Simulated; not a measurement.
**GdPd (Cmcm): the equilibrium volume**

At what volume is GdPd (Cmcm) free of pressure? This structure was made by substitution into a known type, so it needn't be the compound's stable form.

Computed with an electronic-structure code (DFT r²SCAN, scalar-relativistic, plane waves, PAW, unless a step's input says otherwise).

4 further runs of the same task are left out: 2 that didn't finish, 2 set aside as unsound or not needed. Runs told in other sessions of the task aren't counted.

### 1 The system as given

Symmetry: Cmcm, No. 63, orthorhombic system. The conventional cell has a = 4.112 Å, b = 10.866 Å, c = 4.052 Å, α = 90.00°, β = 90.00°, γ = 90.00°. Around Gd (site symmetry m2m) lie 7 Pd at 3.02 to 3.16 Å. Pd (site symmetry m2m) has 2 Pd at 2.46 Å and 7 Gd at 3.02 to 3.16 Å in its first shell of neighbours.

Structure file:

```
CELL_PARAMETERS angstrom
2.05604 -5.43316 0.00000
2.05604 5.43316 0.00000
0.00000 0.00000 4.05188
ATOMIC_POSITIONS crystal
Gd 0.85475 0.14525 0.25000
Gd 0.14525 0.85475 0.75000
Pd 0.56400 0.43600 0.25000
Pd 0.43600 0.56400 0.75000
```

Starting moments: Gd 7.00 μB.

### 2 At the starting volume (r²SCAN, 6×6×4 mesh)

Input file input.yaml:

```yaml
crystal:
  lattice:
    - [2.05604047, -5.43316046, 0.0]
    - [2.05604047, 5.43316046, 0.0]
    - [0.0, 0.0, 4.05188124]
  atoms:
    - { symbol: Gd, position: [0.85475, 0.14525, 0.25], spin: 7.0 }
    - { symbol: Gd, position: [0.14525, 0.85475, 0.75], spin: 7.0 }
    - { symbol: Pd, position: [0.564, 0.436, 0.25] }
    - { symbol: Pd, position: [0.436, 0.564, 0.75] }
basis:
  ecutwfc: 500
kpoints:
  mp_grid: { grid: [6, 6, 4] }
hamiltonian:
  xc: r2scan
scf:
  occupations: { method: gaussian, width: 0.1 }
  lower_state_search: "off"
output:
  forces: true
  stress: true
  eigenvalues: true
  populations: true
  hubbard: { sites: [{ species: Gd, l: f }] }
magnetization:
  spin_polarized: true
```

Launch:

```console
$ dft run input.yaml --threads 8 --pin off --max-ram 14336MiB --backend cpu --events-out ev --progress --plain --runs-dir out
```

Standard output:

```text
Warning: RAYON_NUM_THREADS=8 ignored (pool sized by the plan → 8); use --threads N
Gd: projections on atomic orbitals take those of the free atom [Kr 4d10] 4f7 5s2 5p6 5d1 6s2, of charge +0.00 (hamiltonian.pseudopotentials.projection_atoms); the dataset's partial waves leave at most 2.5e-4 of an orbital's norm unspanned inside its sphere
Engine: dft, aarch64-unknown-linux-gnu
Pseudopotentials: kind: paw
Pseudopotential: Gd, paw, valence charge 18, recommended cutoff 500 eV (meta_gga), Gd.paw
Pseudopotential: Pd, paw, valence charge 18, recommended cutoff 500 eV (meta_gga), Pd.paw
Functional definition: r2SCAN
  parameter k0 = 0.174
  parameter k1 = 0.065
  parameter a1 = 4.9479
  exchange = r2scan_x(k0 = k0, k1 = k1, a1 = a1)
  correlation = r2scan_c
Crystal: 4 atoms, lattice volume = 90.525 Å³
Basis set: ecut = 500 eV, 2307 PW (Γ), exchange–correlation on 180×180×120 points (64 copies of the dense FFT grid, shifted against one another)
Bands: 52, of which v1, the nominal top of the filled ones, is band 36 counted from 1 (35 counted from 0)
Symmetry: 8 space group operations
Space group: Cmcm (ITA 63), of the structure as read, at distance tolerance 4.5e-5 Å
Magnetic group: BNS 63.457 (UNI 555), of the structure as read, at distance tolerance 4.5e-5 Å
k-points: 39 of 144
Non-local potential: Gd, projectors of the file, l = 0: 3, l = 1: 2, l = 2: 2, l = 3: 3
Non-local potential: Pd, projectors of the file, l = 0: 2, l = 1: 2, l = 2: 2, l = 3: 1
PAW form: soft (Blöchl's): semilocal exchange-correlation on the pseudo side does not see the compensation charge
PAW frozen core: Gd, regenerated for the run's functional (the file was generated under x = pbe(κ = 0.804, μ = 0.2195149727645171), c = pbe(β = 0.06672455060314922))
PAW frozen core: Pd, regenerated for the run's functional (the file was generated under x = pbe(κ = 0.804, μ = 0.2195149727645171), c = pbe(β = 0.06672455060314922))
PAW one-centre angular grid: Gd, 2702 points (default); XC on 224 Gauss nodes
PAW one-centre angular grid: Pd, 590 points (default); XC on 160 Gauss nodes
Initial density: superposition of atomic densities (chi_scale 0.1, normalization cell, long waves kept (reshape's long-wave potential 0.01 eV rms))
Starting moments: Σ|m| = 14 μB on 2 of 4 sites
Initial wavefunctions: pseudopotential atomic-orbital guess
Functional: x = r2scan, c = r2scan; τ floored in thin density (d = 2e-4 eV/Å³)
SCF iter   1: F=-30877.565230 eV  HF=-32730.747689 eV  |F-HF|=1.85e3  |Δ(HF+E_count)|=         —  Δρ=7.50e-1 (↑3.79e-1 ↓7.50e-1)  dr2=1.80e3  dr2_τ=7.21e0  dr2_m=4.73e1  M=3.895 μB ∫|m|=3.897 μB  β_m=0.30  ethr=3.10e-3  ⟨swp⟩=5.5  Hψ=13234  notcnv=0
preconditioner: auto → Kerker (q_TF=auto, 2.626 Å⁻¹)  [metal: Δε(μ)=0.004 eV  Ē_g=10.900 eV  σ=0.100 eV  W_gap=0.02  n_scr=26 (ndim 8)  ℏωp=28.1 eV  f_vac=0.000  D(μ)=5.46/eV (n_scr^D=50)]
spin=Collinear: Kerker preconditioning applied to the charge; magnetization (m = ρ↑ − ρ↓) channel mixes plain (no charge-response kernel on spin).
SCF iter   2: F=-31537.195141 eV  HF=-32876.140807 eV  |F-HF|=1.34e3  |Δ(HF+E_count)|=    1.45e2  Δρ=7.41e-1 (↑7.41e-1 ↓4.44e-1)  dr2=1.17e3  dr2_τ=9.13e0  dr2_m=2.24e1  M=2.017 μB ∫|m|=2.094 μB  β_m=0.30  ethr=3.10e-3  ⟨swp⟩=12.9  Hψ=18157  notcnv=0  defer=619  κ⁻¹=1.0e0(r=1)
SCF iter   3: F=-32501.652467 eV  HF=-32659.823205 eV  |F-HF|=1.58e2  |Δ(HF+E_count)|=    2.16e2  Δρ=3.88e-1 (↑6.21e-2 ↓3.88e-1)  dr2=1.35e2  dr2_τ=3.21e0  dr2_m=3.13e1  M=11.525 μB ∫|m|=11.526 μB  β_m=1.00  ethr=3.10e-3  ⟨swp⟩=7.6  Hψ=16194  notcnv=0  defer=369  κ⁻¹=1.0e-2(r=2)
SCF iter   4: F=-32100.960804 eV  HF=-32656.448681 eV  |F-HF|=5.55e2  |Δ(HF+E_count)|=    3.37e0  Δρ=4.76e-1 (↑2.02e-1 ↓4.76e-1)  dr2=4.77e2  dr2_τ=1.56e0  dr2_m=1.83e1  M=4.844 μB ∫|m|=5.071 μB  β_m=0.30  ethr=3.10e-3  ⟨swp⟩=6.6  Hψ=14753  notcnv=2  defer=269  κ⁻¹=2.2e-4(r=3)
SCF iter   5: F=-32613.318164 eV  HF=-32657.734464 eV  |F-HF|=4.44e1  |Δ(HF+E_count)|=    1.29e0  Δρ=2.73e-1 (↑8.62e-2 ↓2.73e-1)  dr2=4.59e1  dr2_τ=1.50e0  dr2_m=2.42e1  M=13.592 μB ∫|m|=13.611 μB  β_m=1.00  ethr=3.10e-3  ⟨swp⟩=5.1  Hψ=12192  notcnv=0  defer=333  κ⁻¹=1.5e-5(r=4)
SCF iter   6: F=-32277.035959 eV  HF=-32666.588412 eV  |F-HF|=3.90e2  |Δ(HF+E_count)|=    8.85e0  Δρ=4.86e-1 (↑4.86e-1 ↓1.39e-1)  dr2=3.44e2  dr2_τ=3.05e-1  dr2_m=2.73e1  M=7.724 μB ∫|m|=7.809 μB  β_m=0.30  ethr=3.10e-3  ⟨swp⟩=5.8  Hψ=11391  notcnv=0  defer=266  κ⁻¹=8.3e-6(r=5)
SCF iter   7: F=-32655.149823 eV  HF=-32654.002233 eV  |F-HF|=1.15e0  |Δ(HF+E_count)|=    1.26e1  Δρ=1.53e-1 (↑9.73e-2 ↓1.53e-1)  dr2=1.36e1  dr2_τ=1.27e0  dr2_m=1.18e1  M=14.862 μB ∫|m|=14.894 μB  β_m=1.00  ethr=3.10e-3  ⟨swp⟩=5.1  Hψ=11465  notcnv=0  defer=198  κ⁻¹=3.7e-6(r=6)
SCF iter   8: F=-32656.986134 eV  HF=-32651.676217 eV  |F-HF|=5.31e0  |Δ(HF+E_count)|=    2.33e0  Δρ=4.74e-2 (↑3.52e-2 ↓4.74e-2)  dr2=1.05e1  dr2_τ=3.32e-2  dr2_m=6.49e-2  M=15.118 μB ∫|m|=15.179 μB  β_m=1.00  ethr=3.10e-3  ⟨swp⟩=2.3  Hψ=8303  notcnv=0  defer=250  κ⁻¹=2.0e-6(r=7)
SCF iter   9: F=-32658.111710 eV  HF=-32658.855748 eV  |F-HF|=7.44e-1  |Δ(HF+E_count)|=    7.18e0  Δρ=4.09e-2 (↑4.09e-2 ↓3.86e-2)  dr2=9.77e0  dr2_τ=1.58e-2  dr2_m=3.65e-3  M=15.164 μB ∫|m|=15.233 μB  β_m=1.20  ethr=3.10e-3  ⟨swp⟩=2.7  Hψ=8179  notcnv=0  defer=243
Mixer restart at iter 9: flushing history
spin-set hold released at iteration 9 (site moments contracting): the magnetisation degrees of freedom join the quasi-Newton model from the next iteration; the mixer history was flushed
SCF iter  10: F=-32664.447893 eV  HF=-32662.035744 eV  |F-HF|=2.41e0  |Δ(HF+E_count)|=    3.18e0  Δρ=2.20e-2 (↑1.71e-2 ↓2.20e-2)  dr2=2.81e0  dr2_τ=1.95e-2  dr2_m=8.80e-3  M=15.199 μB ∫|m|=15.298 μB  β_m=1.20  ethr=3.10e-3  ⟨swp⟩=3.9  Hψ=8504  notcnv=0  defer=243  κ⁻¹=1.0e0(r=1)
SCF iter  11: F=-32666.472606 eV  HF=-32665.514747 eV  |F-HF|=9.58e-1  |Δ(HF+E_count)|=    3.48e0  Δρ=1.33e-2 (↑1.33e-2 ↓9.84e-3)  dr2=3.37e-1  dr2_τ=5.91e-3  dr2_m=3.04e-2  M=15.164 μB ∫|m|=15.291 μB  β_m=1.20  ethr=3.10e-3  ⟨swp⟩=3.3  Hψ=8965  notcnv=0  defer=243  κ⁻¹=3.5e-2(r=2)
SCF iter  12: F=-32666.575278 eV  HF=-32666.242041 eV  |F-HF|=3.33e-1  |Δ(HF+E_count)|=   7.27e-1  Δρ=8.18e-3 (↑8.18e-3 ↓7.50e-3)  dr2=2.27e-1  dr2_τ=3.67e-3  dr2_m=3.05e-3  M=15.167 μB ∫|m|=15.288 μB  β_m=1.20  ethr=4.68e-4  ⟨swp⟩=2.1  Hψ=7740  notcnv=0  defer=246  κ⁻¹=5.2e-3(r=3)
SCF iter  13: F=-32666.657590 eV  HF=-32666.561296 eV  |F-HF|=9.63e-2  |Δ(HF+E_count)|=   3.19e-1  Δρ=2.35e-3 (↑2.35e-3 ↓2.24e-3)  dr2=1.45e-2  dr2_τ=8.96e-4  dr2_m=1.51e-3  M=15.177 μB ∫|m|=15.297 μB  β_m=1.20  ethr=3.16e-4  ⟨swp⟩=3.4  Hψ=8577  notcnv=0  defer=247  κ⁻¹=1.0e-3(r=4)
SCF iter  14: F=-32666.667697 eV  HF=-32666.570721 eV  |F-HF|=9.70e-2  |Δ(HF+E_count)|=   9.43e-3  Δρ=2.07e-3 (↑2.07e-3 ↓1.45e-3)  dr2=7.26e-3  dr2_τ=3.67e-4  dr2_m=4.14e-4  M=15.177 μB ∫|m|=15.299 μB  β_m=1.20  ethr=2.02e-5  ⟨swp⟩=2.4  Hψ=6964  notcnv=0  defer=246  κ⁻¹=4.3e-4(r=5)
SCF iter  15: F=-32666.679162 eV  HF=-32666.665889 eV  |F-HF|=1.33e-2  |Δ(HF+E_count)|=   9.52e-2  Δρ=1.36e-3 (↑1.36e-3 ↓9.33e-4)  dr2=2.96e-3  dr2_τ=4.12e-5  dr2_m=9.91e-5  M=15.174 μB ∫|m|=15.294 μB  β_m=1.20  ethr=1.01e-5  ⟨swp⟩=2.2  Hψ=7076  notcnv=0  defer=246  κ⁻¹=7.3e-5(r=6)
SCF iter  16: F=-32666.680712 eV  HF=-32666.680984 eV  |F-HF|=2.72e-4  |Δ(HF+E_count)|=   1.51e-2  Δρ=6.91e-4 (↑6.91e-4 ↓4.77e-4)  dr2=9.52e-4  dr2_τ=6.82e-6  dr2_m=2.02e-5  M=15.169 μB ∫|m|=15.289 μB  β_m=1.20  ethr=4.12e-6  ⟨swp⟩=2.1  Hψ=6440  notcnv=0  defer=246  κ⁻¹=5.0e-5(r=7)
SCF iter  17: F=-32666.680663 eV  HF=-32666.679491 eV  |F-HF|=1.17e-3  |Δ(HF+E_count)|=   1.49e-3  Δρ=1.82e-4 (↑1.82e-4 ↓1.73e-4)  dr2=9.61e-5  dr2_τ=2.63e-6  dr2_m=7.80e-7  M=15.166 μB ∫|m|=15.287 μB  β_m=1.20  ethr=1.32e-6  ⟨swp⟩=2.0  Hψ=6250  notcnv=0  defer=246  κ⁻¹=6.2e-6(r=8)
SCF iter  18: F=-32666.680870 eV  HF=-32666.680623 eV  |F-HF|=2.47e-4  |Δ(HF+E_count)|=   1.13e-3  Δρ=1.00e-4 (↑1.00e-4 ↓9.87e-5)  dr2=3.48e-5  dr2_τ=7.89e-7  dr2_m=1.39e-7  M=15.167 μB ∫|m|=15.288 μB  β_m=1.20  ethr=1.33e-7  ⟨swp⟩=2.0  Hψ=6160  notcnv=0  defer=246  κ⁻¹=1.8e-6(r=8)
SCF iter  19: F=-32666.680917 eV  HF=-32666.680929 eV  |F-HF|=1.19e-5  |Δ(HF+E_count)|=   3.06e-4  Δρ=8.69e-5 (↑8.69e-5 ↓6.75e-5)  dr2=1.31e-5  dr2_τ=1.63e-7  dr2_m=1.34e-7  M=15.167 μB ∫|m|=15.289 μB  β_m=1.20  ethr=4.83e-8  ⟨swp⟩=2.0  Hψ=6012  notcnv=0  defer=246  κ⁻¹=3.8e-6(r=8)
SCF iter  20: F=-32666.680923 eV  HF=-32666.680916 eV  |F-HF|=6.75e-6  |Δ(HF+E_count)|=   1.28e-5  Δρ=4.96e-5 (↑4.96e-5 ↓4.07e-5)  dr2=4.87e-6  dr2_τ=3.90e-8  dr2_m=4.87e-8  M=15.167 μB ∫|m|=15.289 μB  β_m=1.20  ethr=1.82e-8  ⟨swp⟩=2.0  Hψ=5841  notcnv=0  defer=244  κ⁻¹=3.5e-6(r=8)
SCF iter  21: F=-32666.680925 eV  HF=-32666.680933 eV  |F-HF|=7.33e-6  |Δ(HF+E_count)|=   1.67e-5  Δρ=1.71e-5 (↑1.71e-5 ↓1.61e-5)  dr2=5.14e-7  dr2_τ=2.92e-8  dr2_m=1.23e-8  M=15.167 μB ∫|m|=15.289 μB  β_m=1.20  ethr=6.76e-9  ⟨swp⟩=2.0  Hψ=5991  notcnv=0  defer=244  κ⁻¹=1.7e-5(r=8)
SCF iter  22: F=-32666.680926 eV  HF=-32666.680927 eV  |F-HF|=9.96e-7  |Δ(HF+E_count)|=   5.69e-6  Δρ=1.13e-5 (↑1.04e-5 ↓1.13e-5)  dr2=2.15e-7  dr2_τ=1.21e-8  dr2_m=3.74e-9  M=15.167 μB ∫|m|=15.289 μB  β_m=1.20  ethr=7.14e-10  ⟨swp⟩=2.0  Hψ=5994  notcnv=0  defer=244  κ⁻¹=1.9e-5(r=8)
SCF iter  23: F=-32666.680926 eV  HF=-32666.680927 eV  |F-HF|=3.94e-7  |Δ(HF+E_count)|=   2.65e-7  Δρ=4.71e-6 (↑4.29e-6 ↓4.71e-6)  dr2=3.46e-8  dr2_τ=1.66e-9  dr2_m=2.19e-9  M=15.167 μB ∫|m|=15.289 μB  β_m=1.20  ethr=1.39e-10  ⟨swp⟩=14.1  Hψ=21199  notcnv=0  κ⁻¹=7.4e-6(r=8)
SCF iter  24: F=-32666.680927 eV  HF=-32666.680927 eV  |F-HF|=4.40e-7  |Δ(HF+E_count)|=   7.72e-8  Δρ=2.96e-6 (↑2.96e-6 ↓2.62e-6)  dr2=1.52e-8  dr2_τ=1.39e-9  dr2_m=4.34e-10  M=15.167 μB ∫|m|=15.289 μB  β_m=1.20  ethr=4.80e-11  ⟨swp⟩=4.4  Hψ=11840  notcnv=0  κ⁻¹=5.4e-6(r=8)
SCF iter  25: F=-32666.680927 eV  HF=-32666.680927 eV  |F-HF|=4.49e-8  |Δ(HF+E_count)|=   3.56e-7  Δρ=1.51e-6 (↑1.51e-6 ↓1.29e-6)  dr2=4.11e-9  dr2_τ=3.15e-10  dr2_m=2.38e-10  M=15.167 μB ∫|m|=15.289 μB  β_m=1.20  ethr=2.10e-11  ⟨swp⟩=3.6  Hψ=11299  notcnv=0  κ⁻¹=2.7e-5(r=8)
SCF iter  26: F=-32666.680927 eV  HF=-32666.680927 eV  |F-HF|=1.14e-8  |Δ(HF+E_count)|=   2.27e-8  Δρ=4.83e-7 (↑4.83e-7 ↓4.74e-7)  dr2=5.07e-10  dr2_τ=1.21e-11  dr2_m=2.40e-11  M=15.167 μB ∫|m|=15.289 μB  ethr=5.71e-12  ⟨swp⟩=3.4  Hψ=10378  notcnv=0
SCF 1 converged in 26 iterations: F = -32666.680927 eV  dr2 = 5.07e-10
this state was not tested for a lower state beside it, because the mixer in use, unlike msr1, does not test its closes by its own steps (another_mixer; see scf.mixing.algorithm and scf.lower_state_search)
SCF converged after 26 iterations
Magnetization: 15.1666 μB (43.5833 up, 28.4167 down)
Absolute magnetization: 15.2947 μB (∫|ρ↑−ρ↓|, with the PAW one-centre terms)
Spin contamination: 0.0667 ħ² per cell (⟨S²⟩ above its minimum at these occupations)
Per-site moments (μB) at R_I (Å): [(7.201157517932601, 1.2451235831933094), (7.2011575179326, 1.2451235831933094), (-0.01969587693593447, 1.0136937036304003), (-0.0196958769359341, 1.0136937036304003)]
Free energy (F): -32666.680927 eV
Harris-Foulkes:  -32666.680927 eV  (|F-HF|=1.14e-8)
Internal energy: -32666.670142 eV  (E = F + TS)
E sigma→0 (E₀):  -32666.675534 eV
Entropy (-TS):   -0.010785 eV (-2.696 meV/atom)
Fermi energy:    15.967199 eV
--- Per-component energies (eV) ---
  E_band       = -447.608204
  E_kinetic    = 1845.105534
  E_local      = -8656.468939  (includes V_loc(G=0)·N_el)
  E_nonlocal   = 1000.566898
  E_hartree    = 3611.150828
  E_xc         = -775.620256
  E_vxc        = -1038.243144  (∫ρ·V_xc dr)
  E_paw        = -20480.306087  (= ΣΔE_a)
  E_vpaw       = -887.151743  (= ΣTr[D̂ρ^β])
  E_aug_tail   = 0.000220  (compensation charges beyond the density's cutoff)
  E_vtau       = 66.282000  (kinetic-family band-sum trace: ∫τ·v_τ [+ j·A + Jᵃ·Aᵃ] dr)
  E_ewald      = -9210.872816
  E_core_change = -0.225523  (= ΣΔE_core)
  E_smearing   = -0.010785  (= −TS)
  E_closure    = -0.000000  (closes the sum)
  Σ components = -32666.680927   (vs F -32666.680927, Δ=0.00e0)
--- Forces (eV/Å), atoms counted from 1 ---
  atom   1  Gd     0.00000000     0.12452727     0.00000000
  atom   2  Gd     0.00000000    -0.12452727     0.00000000
  atom   3  Pd     0.00000000    -2.23019398     0.00000000
  atom   4  Pd     0.00000000     2.23019398     0.00000000
  max |Σ_I F_I| component: 0.00e0 eV/Å
--- Stress (GPa, compression-positive) ---
       -0.322658       0.000000       0.000000
        0.000000       5.184285       0.000000
        0.000000       0.000000      11.387915
  P = ⅓ Tr σ = 5.4165 GPa (54.165 kbar)
--- Band table (eV; the first three rows and the last of 78) ---
  k-point 0 ↑: bands = ["-71.4091", "-71.3250", "-36.5423", "-36.3437", "-36.2963", "-36.2169", "-36.1653", "-36.0753", "-31.3169", "-31.2704", "-8.2612", "-8.0815", "-8.0352", "-7.9053", "-7.8893", "-7.8891", "9.1888", "10.1057", "10.1534", "10.1588", "10.1871", "10.2005", "10.2341", "10.2392", "10.2421", "10.2676", "10.2686", "10.2688", "10.2909", "10.2910", "10.2984", "10.8355", "11.1075", "11.2057", "11.3805", "12.0117", "12.2035", "12.9437", "13.2135", "13.2923", "13.8486", "13.9006", "16.4038", "16.4046", "16.9035", "17.2974", "17.3637", "17.8829", "19.1946", "19.5693", "20.2965", "20.5747"]
  k-point 1 ↑: bands = ["-71.3968", "-71.3373", "-36.5273", "-36.3891", "-36.2846", "-36.2285", "-36.1386", "-36.0729", "-31.3071", "-31.2743", "-8.2054", "-8.1290", "-8.0153", "-7.9837", "-7.9300", "-7.9232", "9.9747", "10.1365", "10.1846", "10.1852", "10.2140", "10.2260", "10.2291", "10.2523", "10.2649", "10.2691", "10.2739", "10.2839", "10.2842", "10.2941", "10.2943", "10.5455", "11.3896", "11.4532", "11.7702", "11.8067", "12.1901", "12.2661", "12.8820", "13.6832", "14.0346", "14.6991", "15.5889", "16.2055", "16.5518", "16.8805", "17.2580", "17.9211", "19.3093", "19.6600", "20.1663", "20.4708"]
  k-point 2 ↑: bands = ["-71.3671", "-71.3671", "-36.4720", "-36.4720", "-36.2564", "-36.2564", "-36.0926", "-36.0926", "-31.2877", "-31.2877", "-8.1507", "-8.1507", "-8.0357", "-8.0357", "-7.9682", "-7.9682", "10.1855", "10.1855", "10.2144", "10.2144", "10.2243", "10.2243", "10.2605", "10.2605", "10.2653", "10.2653", "10.2679", "10.2679", "10.3079", "10.3079", "10.9109", "10.9109", "11.5670", "11.5670", "11.7530", "11.7530", "12.1066", "12.1066", "13.2216", "13.2216", "13.9869", "13.9869", "16.5178", "16.5178", "16.5472", "16.5472", "16.7612", "16.7612", "20.0631", "20.0631", "20.4996", "20.4996"]
  k-point 38 ↓: bands = ["-71.3865", "-71.3865", "-36.4965", "-36.4965", "-36.2727", "-36.2727", "-36.1198", "-36.1198", "-27.5191", "-27.5191", "-5.6312", "-5.6312", "-5.2552", "-5.2552", "-5.1583", "-5.1583", "11.0594", "11.0594", "11.4708", "11.4708", "11.9648", "11.9648", "12.9686", "12.9686", "13.2405", "13.2405", "13.7954", "13.7954", "16.1078", "16.1078", "17.2364", "17.2364", "17.3369", "17.3369", "17.3745", "17.3745", "17.3961", "17.3961", "17.4665", "17.4665", "17.5437", "17.5437", "17.6021", "17.6021", "18.6492", "18.6492", "19.1969", "19.1969", "20.5976", "20.5976", "20.9860", "20.9860"]
--- Löwdin populations: 4 sites ---
  site symbol       q [e]    m [muB]
     0     Gd     18.3465     7.5745
     1     Gd     18.3465     7.5745
     2     Pd     17.3042    -0.0277
     3     Pd     17.3042    -0.0277
  spilling = 0.009703 (of n_electrons = 72.000000)
--- Occupation matrices: 2 shells (Löwdin-built; ε = 2.00e-2, provisional) ---
  Gd0 f_4F: site group C2v (mm2)
  Gd0 f_4F up     Tr n = 6.9960  λ = 0.999 0.999 0.999 0.999 0.999 0.999 1.000  [7× z3 0.14 A1(0.29)]
  Gd0 f_4F dn     Tr n = 0.0474  λ = 0.004 0.004 0.006 0.006 0.007 0.010 0.011  [7× z3 0.14 A1(0.29)]
  Gd1 f_4F: site group C2v (mm2)
  Gd1 f_4F up     Tr n = 6.9960  λ = 0.999 0.999 0.999 0.999 0.999 0.999 1.000  [7× z3 0.14 A1(0.29)]
  Gd1 f_4F dn     Tr n = 0.0474  λ = 0.004 0.004 0.006 0.006 0.007 0.010 0.011  [7× z3 0.14 A1(0.29)]
  Tr n, λ and their labels are of the run-group-symmetrised matrices; stabiliser: 8 of 16 elements of G0×{1,Θ} (closed), max defect 8.8e-16 at τ = 4.2e-3
```

It took 23 s on 8 threads of Arm Neoverse V1, shared host; peak memory 1 GiB.

Read off: volume 22.631 Å³/atom, pressure 5.42 GPa, metallic, spin moments in the atoms' spheres Gd 7.20 μB.

(Part 1 of 3 ends here.)
